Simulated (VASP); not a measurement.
Wanted: the native input for a VASP 6.6.1 run.

```yaml
Task: relaxation of cell and atoms
Functional: PBE
Potentials_or_basis: VASP PAW PBE potentials, release 64 (Mg, Zn, O)
Cutoff: 520 eV
k_mesh: 4 × 4 × 3
Occupations: gaussian, width 0.15 eV
Spin: no spin polarisation
Further_INCAR_settings: PREC = Normal; ALGO = Fast; EDIFF = 0.0001; IBRION = 2; EDIFFG = -0.08; NSW = 24; ISIF = 3
```

The structure of Mg2ZnO3 lies in POSCAR:

```
Mg2ZnO3
1.0
    3.7622514300      0.0000000000      0.0000000000
    0.0000000000      3.7622514300      0.0000000000
    0.0000000000      0.0000000000      5.9980802400
Mg Zn O
2 1 3
Direct
    0.0000000000      0.0000000000      0.7907229300
    0.0000000000      0.0000000000      0.2092770700
    0.5000000000      0.5000000000      0.5000000000
    0.0000000000      0.5000000000      0.5000000000
    0.5000000000      0.0000000000      0.5000000000
    0.0000000000      0.0000000000      0.5000000000
```

The cell was built by a generator and needn't be a form met in nature.

One way to write it, as run:

INCAR

```
SYSTEM = Mg2ZnO3
PREC     = Normal         ! precision mode
ENCUT    = 520            ! plane-wave cutoff, eV
EDIFF    = 1E-4           ! SCF threshold, eV
ISMEAR   = 0              ! smearing method
SIGMA    = 0.15           ! smearing width, eV
LREAL    = .False.        ! projectors in reciprocal space
LASPH    = .True.         ! aspherical terms in the spheres
NELM     = 60             ! most SCF steps
ALGO     = Fast           ! electronic algorithm
ISIF     = 3              ! what is computed and relaxed
LWAVE    = .False.        ! write WAVECAR
LCHARG   = .False.        ! write CHGCAR
GGA      = PE             ! functional
IBRION   = 2              ! ionic algorithm
NSW      = 24             ! ionic steps
EDIFFG   = -0.08          ! ionic threshold
```

KPOINTS

```
regular mesh
0
Gamma
  4 4 3
  0 0 0
```

Potentials or basis: VASP PAW PBE potentials, release 64 (Mg, Zn, O).

Command:

```bash
$ cat potpaw_PBE.64/Mg/POTCAR potpaw_PBE.64/Zn/POTCAR potpaw_PBE.64/O/POTCAR > POTCAR
$ mpirun -np 1 vasp_std > vasp.out
```

It gave:

```yaml
Relaxed_volume: 18.75 Å³/atom
Relaxed_cell: a = 4.164 Å, b = 4.164 Å, c = 6.488 Å, α = 90.00°, β = 90.00°, γ = 90.00°
Space_group_after_relaxing_to_0.05_Å: P4/mmm (No. 123)
Energy_gained_by_relaxing: 347.4 meV/atom
Ionic_steps: 9
Pressure_after_relaxing: 0.3 GPa
Largest_force_after_relaxing: 0.043 eV/Å
Band_gap_on_the_k_mesh: none (metal or under the smearing width)
```

Caveat: the k mesh is coarse (spacing up to 0.42 Å⁻¹), so the values aren't converged; the volume moved by over 15 % at a fixed basis, so the end points are rough; the relaxation stopped at a loose force limit of 0.08 eV/Å, so its end isn't a converged minimum.

It took 79 s on 1 thread of Intel(R) Xeon(R) Platinum 8259CL CPU @ 2.50GHz (Skylake/Cascade Lake) (shared host), peak memory 0.17 GiB.
